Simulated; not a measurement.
All numbers below come from DFT PBE, scalar-relativistic, plane waves, PAW. All cells share a 420 eV cutoff and Γ-centred k meshes spaced at most about 0.3 Å⁻¹ (about 0.25 or finer for metals, 2π included). No spin polarisation.

These are static total energies at zero pressure.

Question: Which of these relaxed structures of Zn3SnN2 is the lowest in energy?
A.

```
CELL_PARAMETERS angstrom
4.59423 0.00000 0.00000
-2.29711 3.97872 0.00000
0.00000 0.00000 7.61467
ATOMIC_POSITIONS crystal
Zn 0.33333 0.66667 0.50000
Zn 0.66667 0.33333 0.50000
Zn 0.00000 0.00000 0.50000
Sn 0.00000 0.00000 0.00000
N 0.00000 0.00000 0.74871
N 0.00000 0.00000 0.25129
```

B.

```
CELL_PARAMETERS angstrom
-2.29727 2.55373 4.30803
2.29727 -2.55373 4.30803
2.29727 2.55373 -4.30803
ATOMIC_POSITIONS crystal
Zn 0.50000 0.50000 0.00000
Zn 0.22457 0.22457 0.00000
Zn 0.77543 0.77543 0.00000
Sn 0.00000 0.50000 0.50000
N 0.50000 0.00000 0.50000
N 0.00000 0.00000 0.00000
```

Answer: A. The other, B, lies 153 meV/atom higher. Forms: A P6/mmm; B Immm. Counting N atoms around Sn and Zn (those within 1.25 times the shortest such distance or 1.15 times the sum of covalent radii; the shortest distance is added where it is long for a bond; a slash parts the counts of unlike sites): A has Zn 2/6 from 3.3 Å, Sn 2; B has Zn 1/2 from 2.3 Å, Sn 2. Both come from invented guesses. The lowest form computed isn't among them: it has space group R-3m (No. 166), 29.1 Å³/atom and lies 0.59 eV/atom below the best shown. Even the lowest of the cells shown lies +1.01 eV/atom against the elements.

Cells relaxed within their symmetry can be saddle points. Some structure types and database cells were kept out of the candidates from the start, so a known form may be missing.
